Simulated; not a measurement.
# ¹¹³In nuclear quadrupole resonance in In2O3 under strain

Cell: an entry of the Crystallography Open Database (COD), relaxed with PBE at fixed cell and then changed (z stretched by 2 %, ions relaxed).

```cif
data_structure
_symmetry_space_group_name_H-M 'P 1'
_symmetry_Int_Tables_number 1
_cell_length_a 5.8629
_cell_length_b 5.8629
_cell_length_c 5.8629
_cell_angle_alpha 55.801
_cell_angle_beta 55.801
_cell_angle_gamma 55.801
_cell_volume 128.63
loop_
_atom_site_label
_atom_site_type_symbol
_atom_site_fract_x
_atom_site_fract_y
_atom_site_fract_z
_atom_site_occupancy
In1 In 0.35668 0.35668 0.35668 1
In2 In 0.14332 0.14332 0.14332 1
In3 In 0.64332 0.64332 0.64332 1
In4 In 0.85668 0.85668 0.85668 1
O5 O 0.54648 0.95352 0.25000 1
O6 O 0.25000 0.54648 0.95352 1
O7 O 0.95352 0.25000 0.54648 1
O8 O 0.45352 0.04648 0.75000 1
O9 O 0.75000 0.45352 0.04648 1
O10 O 0.04648 0.75000 0.45352 1
```

Atom numbers follow the list; atoms alike are taken as one site, whose name carries the number of the first.

Level of theory: DFT, PBE, plane waves and PAW, scalar-relativistic, 420 eV cutoff, Γ-centred 7×7×7 k-points, Fermi–Dirac smearing 0.02 eV.

¹¹³In: I = 9/2, Q = 761.0 mb (year-2017 value). Static lattice, zero field.

Task: At which frequencies do the ¹¹³In NQR lines lie?

Result: For I = 9/2 and η = 0 the lines are |C_Q|/24 times 1, 2, 3 and 4; η shifts the lowest up most.

```tsv
site	atoms	V_zz (10²¹ V/m²)	C_Q (MHz)	η	line frequencies (MHz)
In	1, 2, 3, 4	3.77	69.4	0.00	2.89, 5.79, 8.68, 11.6
```

Task: And for ¹¹⁵In (I = 9/2, Q = 772.0 mb) on In?

Result: C_Q scales with Q to 70.4 MHz, with lines at 2.94, 5.87, 8.81, 11.7 MHz.

An axis of threefold or higher order runs through In, so V_zz lies along it and η is zero.

Without spin–orbit coupling (the program notes it for In) the gradients can shift by some per cent, and by up to a factor of two, as the program warns. At this changed cell the PBE pressure is 5 GPa.

The relaxation (5 steps) took 17 s of wall time (63 s of CPU time) and 0.65 GiB at its peak, on 4 threads of Arm Neoverse V2 (aarch64; 8 cores open to the job, memory cap 8.0 GiB, no GPU), a shared host with a load of 0.7 a core.
